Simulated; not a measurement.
CaSe (honeycomb monolayer): the band gap by level of theory

All numbers come from a plane-wave code. (Calculated; non-magnetic; the phase may be known or hypothetical.)

CaSe as a honeycomb monolayer, relaxed with r2SCAN. The sheet's in-plane cell has a = 4.767 Å, b = 4.767 Å (γ = 120.0°), and its outermost atoms lie 0.00 Å apart along the normal. Ca is surrounded by 3 Se at 2.75 Å; Se is surrounded by 3 Ca at 2.75 Å.

```xyz
2
Lattice="4.7667 0.0000 0.0000 -2.3834 4.1281 0.0000 0.0000 0.0000 24.6000" Properties=species:S:1:pos:R:3 pbc="T T F"
Ca    0.0000    2.7521    8.2000
Se    2.3834    1.3760    8.2000
```
Two periodic directions, a and b.

On this one geometry the levels give:
```tsv
level	k mesh	gap (eV)	kind	edges	least direct gap (eV)
LDA	6×6×1	2.89	indirect	K → Γ	3.04
PBE	6×6×1	3.01	indirect	K → Γ	3.15
PBE+SOC	6×6×1	2.98	indirect	K → Γ	3.12
r2SCAN	6×6×1	3.59	indirect	K → Γ	3.75
r2SCANh	6×6×1	4.12	indirect	K → Γ	4.29
HSE06	6×6×1	3.86	indirect	K → Γ	4.04
HSE06+SOC	6×6×1	3.83	indirect	K → Γ	4.00
PBE0	6×6×1	4.57	indirect	K → Γ	4.76
```
PBE: smearing of 0.02 eV; the others have fixed occupations.
Wave cutoffs: 420 eV, 500 eV (r2SCAN, r2SCANh). Set aside, since their points miss a band edge that the other levels read or their mesh is too coarse: LC-ωPBE.

With HSE06 the valence top lies at K and the conduction bottom at Γ, 3.86 eV higher; the smallest vertical gap, at Γ, is 4.04 eV. Spin-orbit coupling changes the PBE gap by -0.02 eV, to 2.98 eV. Spin-orbit coupling changes the HSE06 gap by -0.02 eV, to 3.83 eV.

r2SCAN covers 69 % of the step from PBE to HSE06. Spin-orbit coupling moves the least or the direct gap by up to 0.03 eV, so it can be left out where a tenth of an eV counts. All these functionals give a gap of the same kind, indirect.

Only the levels marked +SOC include spin-orbit coupling.

Time and hardware: 10 timed runs behind this (inputs of 2 atoms) took 3.1 to 39 s of wall time each (median 16 s), on 2 threads of AMD EPYC 7R13 (Zen 3), plus one NVIDIA H100 GPU for 7 of the runs. Among them: LDA single point, 3.1 s on 2 threads; r2SCAN single point, 8.8 s on 2 threads; HSE06 single point, 29 s on one NVIDIA H100 GPU, with 2 threads; r2SCANh single point, 31 s on one NVIDIA H100 GPU, with 2 threads. This isn't a like-for-like benchmark. The hosts were shared, and the program was a development build.
